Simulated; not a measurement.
CrN under compression and expansion

Space group Fm-3m (No. 225). a = 4.146 Å, b = 4.146 Å, c = 4.146 Å, α = 90.00°, β = 90.00°, γ = 90.00°
```
atom  site  symmetry       x       y       z
  Cr    4a      m-3m  0.0000  0.0000  0.0000
   N    4b      m-3m  0.5000  0.0000  0.0000
```

The runs use the primitive cell with vectors (0.000, 2.073, 2.073), (2.073, 0.000, 2.073), (2.073, 2.073, 0.000) Å, to which the k mesh refers.

Symmetry: Fm-3m, No. 225, cubic system. The conventional cell has a = 4.146 Å, b = 4.146 Å, c = 4.146 Å, α = 90.00°, β = 90.00°, γ = 90.00°. Around Cr (site symmetry m-3m) lie 6 N at 2.07 Å. N (site symmetry m-3m) is surrounded by 6 Cr at 2.07 Å.

The structure comes from a relaxation in the same program, started in the rocksalt type, and has space group Fm-3m. Whether it is a known phase or the ground state wasn't checked.

The magnetic state is the one reached from the start moments; no search over orders was made, so it needn't be the ground state.

All numbers are computed: DFT, PBE, all-electron LAPW, scalar-relativistic; DFT, PBE, PAW with the program's default frozen-core files, scalar-relativistic.

For LAPW: a Γ-centred 13×13×13 k mesh, Fermi–Dirac smearing of 0.08 eV, basis error target 1 meV/atom, spin-polarised from start moments Cr1 3 μB. PAW takes a cutoff of 420 eV at this cell. The runs share mesh, smearing and spin set-up. Plane-wave (PAW) pressures include the program's estimate of the Pulay term.

The cell above is scaled evenly, with fractional coordinates and shape held.

| V/V(cell) | V (Å³/atom) | P, LAPW (GPa) | P, PAW (GPa) | moment, LAPW (μB) | free energy over the lowest listed, PAW (meV/atom) |
| --- | --- | --- | --- | --- | --- |
| 0.9405 | 8.380 | 13.09 | 12.84 | 2.12 | 19.9 |
| 0.9800 | 8.732 | 4.28 | 3.94 | 2.38 | 2.2 |
| 1.0000 | 8.910 | 0.24 | 0.00 | 2.48 | 0.0 |
| 1.0200 | 9.088 | -3.71 | -3.85 | 2.56 | 2.1 |
| 1.0600 | 9.444 | -11.43 | -11.49 | 2.64 | 19.4 |

Timing: 10 timed runs behind this (inputs of 2 atoms) needed 6.2 to 39 s of wall time each (median 25 s), on one thread (processor not recorded). The program was a development build.
